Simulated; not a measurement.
Trial structures of In2Hg2IBr3: starts and ends

Computed with DFT PBE, scalar-relativistic, plane waves, PAW. All cells share a 420 eV cutoff and Γ-centred k meshes spaced about 0.3 Å⁻¹ or finer (0.25 for metals, 2π included). No spin polarisation in the final relaxations.

Each guess was relaxed in cell and atoms at zero pressure, within the symmetry of its start. Temperature and zero-point effects are left out. Coordination counts Br or I atoms around Hg and In (for each partner element, those within 1.25 times its shortest distance or 1.15 times the sum of covalent radii, where it is the nearest in units of that sum or under 1.3; a plus sign parts groups by distance over the sum of covalent radii; the shortest distance is added where it exceeds 1.18 times the sum of covalent radii; a slash parts the counts of unlike sites).

| guess | made from | start group | V start (Å³/atom) | end group | V end (Å³/atom) | coordination at the end | gap on mesh (eV) | E over the lowest end (meV/atom) |
| --- | --- | --- | --- | --- | --- | --- | --- | --- |
| 1 | random cell | R-3m | 33.9 | R-3m | 65.7 | In 4, Hg 3 from 5.0 Å | 0.29 | 0 |
| 2 | random cell | P-3m1 | 39.2 | P-3m1 | 31.4 | In 1+6, Hg 4 from 3.1 Å | 0 | 75 |
| 3 | TiNb3Al2C2 type | P3m1 | 30.9 | P3m1 | 40.3 | In 3, Hg 3 from 4.4 Å/6 | 0.44 | 62 |
| 4 | a cell proposed by chemical analogy | P4/mmm | 30.2 | P4/mmm | 43.3 | In 1, Hg 1 | 0.95 | 25 |
| 5 | a cell proposed by chemical analogy | Fmm2 | 30.1 | ? | ? | ? | ? | ? |

Guess 5 as it starts:

```cif
data_structure
_symmetry_space_group_name_H-M 'P 1'
_symmetry_Int_Tables_number 1
_cell_length_a 8.3014
_cell_length_b 6.8342
_cell_length_c 6.8342
_cell_angle_alpha 74.795
_cell_angle_beta 52.603
_cell_angle_gamma 52.603
_cell_volume 241.20
loop_
_atom_site_label
_atom_site_type_symbol
_atom_site_fract_x
_atom_site_fract_y
_atom_site_fract_z
_atom_site_occupancy
In1 In 0.25000 0.25000 0.25000 1
In2 In 0.75000 0.75000 0.75000 1
Hg1 Hg 0.75000 0.25000 0.25000 1
Hg2 Hg 0.25000 0.75000 0.75000 1
I1 I 0.18000 0.18000 0.82000 1
Br1 Br 0.68000 0.32000 0.68000 1
Br2 Br 0.32000 0.68000 0.32000 1
Br3 Br 0.82000 0.82000 0.18000 1
```

Question: Fill in the missing row: what does this guess relax into, and where does it rank?

Answer: It ends in space group Fmm2 (No. 42), with a = 6.983 Å, b = 15.255 Å, c = 12.080 Å, 40.2 Å³/atom and a gap of 1.51 eV. It lies 37 meV/atom over the lowest end, above guess 4 and below guess 3. The shortest distance is 2.67 Å (Hg–Hg) in this end and 2.73 Å (In–Br) in the lowest (guess 1).

```cif
data_structure
_symmetry_space_group_name_H-M 'Fmm2'
_symmetry_Int_Tables_number 42
_cell_length_a 6.9834
_cell_length_b 15.2549
_cell_length_c 12.0800
_cell_angle_alpha 90.000
_cell_angle_beta 90.000
_cell_angle_gamma 90.000
_cell_volume 1286.90
loop_
_atom_site_label
_atom_site_type_symbol
_atom_site_symmetry_multiplicity
_atom_site_Wyckoff_symbol
_atom_site_fract_x
_atom_site_fract_y
_atom_site_fract_z
_atom_site_occupancy
In1 In 8 b 0.25000 0.25000 0.22759 1
Hg1 Hg 8 d 0.30883 0.00000 0.98354 1
I1 I 4 a 0.50000 0.00000 0.65498 1
Br1 Br 8 c 0.50000 0.20761 0.04412 1
Br2 Br 4 a 0.50000 0.00000 0.33452 1
```

Energies over the elements count from the elements' standard structures at the same level, with no fitted energy shifts. The references include crystalline Br and crystalline Hg.

Question: Is the lowest end bound against the elements?

Answer: Yes: its formation energy is −0.447 eV/atom. Whether it is stable depends on the other phases of the system, which aren't compared here.

The k mesh leaves some 4 meV/atom of noise in the energy of each metallic cell. Weakly bound directions are ill-defined at this level, which has no dispersion term (P4/mmm, Fmm2, P3m1), and this can change margins and order among such cells. These runs have no spin–orbit coupling, which can matter for Hg and I. Kohn–Sham gaps at this level usually fall short of measured ones. The missing spin–orbit coupling can work the other way here. Hg atoms have no neighbour within bonding distance in R-3m, P3m1, so such a cell has in effect fallen apart. The reference forms of Br and I are held partly by dispersion forces, which this level lacks. With atoms moved at random, P4/mmm went lower on a coarse mesh, which no converged run confirmed. Without a clear test, and held by symmetry: R-3m, Fmm2, P3m1 and P-3m1. A lower structure may well exist outside this small set. Some candidate types were left out of the draw beforehand, so a known form may be missing.

Time and hardware: 10 of the runs behind this (PBE cell relaxation; inputs of 8 atoms) needed 18 to 96 s of wall time each (median 56 s), on one thread of Intel Xeon 6975P-C (Granite Rapids). Launch command: `dft run input.yaml --threads 1 --pin off --max-ram 2560MiB --backend cpu --events-out ev --progress --plain --runs-dir out`. The hosts were shared, and the program was a development build.
